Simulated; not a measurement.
What DFT gives for MnFe

```
CELL_PARAMETERS angstrom
3.88249 0.00000 0.00000
0.00000 3.88249 0.00000
0.00000 0.00000 3.51696
ATOMIC_POSITIONS crystal
Mn 0.50000 0.50000 0.00000
Fe 0.00000 0.50000 0.50000
Fe 0.50000 0.00000 0.50000
Mn 0.00000 0.00000 0.00000
```

Method: PBEsol, no spin polarisation; PAW, plane waves to 420 eV, 9×9×10 Γ-centred mesh, fermi-dirac occupations (width 0.0386 eV), atoms fixed.

**Electronic structure.** It is a metal, with about 8.9 states/eV a cell as the mean within 0.25 eV of the Fermi level, mostly Mn d (51 %) and Fe d (46 %).
**Formation energy.** 0.66 eV an atom against the elements' usual phases (free molecules for gases, crystals otherwise, with no correction for O₂ or N₂), so at this geometry it isn't bound against them. Relaxing would lower it.
**Charges.** Bader charges in e: Mn +0.16, Fe -0.16. In the mean Mn gives up most and Fe takes most.
**Forces.** The forces vanish by the symmetry of the sites.
**Contacts.** Mn–Fe at 2.62 Å: least valence density 0.29 e/Å³ and ELF 0.32 there. Mn–Mn at 2.75 Å: least valence density 0.26 e/Å³ and ELF 0.35 there. Fe–Fe at 2.75 Å: least valence density 0.25 e/Å³ and ELF 0.36 there. Both are smooth PAW fields, read partly inside the augmentation spheres.
**Stress.** The pressure is -45.9 GPa (compression positive), so with the atoms held at these fractions the cell would first shrink. The principal stresses -49.3, -49.3, -39.0 GPa differ, so its shape would change too.

Origin: a known structure type with other elements, at an estimated volume, so it need not be a known compound. Caveats: no spin polarisation, so a magnetic state may lie lower; atoms or cell far from equilibrium.

Time and hardware: the run behind this (4 atoms in its input) took 39 s on one thread (processor not recorded). The program was a development build.
